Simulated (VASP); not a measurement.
Write the native input for VASP 6.6.1 that does the following.

```yaml
Task: single point
Functional: PBEsol
Potentials_or_basis: VASP PAW PBE potentials, release 64 (Ti_sv, O)
Cutoff: 520 eV
k_mesh: 7 × 7 × 6
Occupations: gaussian, width 0.05 eV
Spin: collinear spin, ferromagnetic start
Starting_moments: "[1.0, 0.0] μB"
Fixed_moment: 4 μB
Hubbard_terms: Ti d U = 4 eV
Further_INCAR_settings: ALGO = Normal; EDIFF = 1e-06
```

The structure of TiO lies in POSCAR:

```
TiO
1.0
    3.0094341500      0.0000000000      0.0000000000
   -1.5047170800      2.6062464300      0.0000000000
    0.0000000000      0.0000000000      2.9370586300
Ti O
1 1
Direct
    0.0000000000      0.0000000000      0.0000000000
    0.6666666667      0.3333333333      0.5000000000
```

The cell comes from a database or a generator and needn't be the stable form of this composition.

These files were run (other wordings do the same):

INCAR

```
  ALGO = Normal
  EDIFF = 1E-6
  ENCUT = 520
  GGA = PS
  ISIF = 2
  ISMEAR = 0
  ISPIN = 2
  LASPH = True
  LCHARG = True
  LDAU = True
  LDAUJ = 0 0
  LDAUL = 2 -1
  LDAUPRINT = 1
  LDAUTYPE = 2
  LDAUU = 4 0
  LELF = True
  LMAXMIX = 4
  LORBIT = 11
  LREAL = False
  LVHAR = True
  LWAVE = False
  MAGMOM = 1 0
  NELM = 60
  NUPDOWN = 4
  PREC = Accurate
  SIGMA = 0.05
```

KPOINTS

```
k-points
0
Gamma
  7 7 6
```

Potentials or basis: VASP PAW PBE potentials, release 64 (Ti_sv, O).

Run with:

```sh
$ cat potpaw_PBE.64/Ti_sv/POTCAR potpaw_PBE.64/O/POTCAR > POTCAR
$ mpirun -np 1 vasp_std > vasp.out
```

It gave:

The pressure is 42.6 GPa and the net moment is 4.00 μB per cell. The site moments are Ti +2.25; O +0.90 μB and the valence electrons inside the program's atomic spheres are Ti 10.51; O 4.83.

Caveat: the moment is held away from its start; the pressure on the cell as given is tens of GPa; the PAW data sets were made with another functional, which shifts forces and pressure a little; the total moment is fixed, so each spin has its own Fermi level.

Run time: 11 s on 1 thread of Intel(R) Xeon(R) 6975P-C (Granite Rapids), with other jobs on the host, peak memory 0.15 GiB.
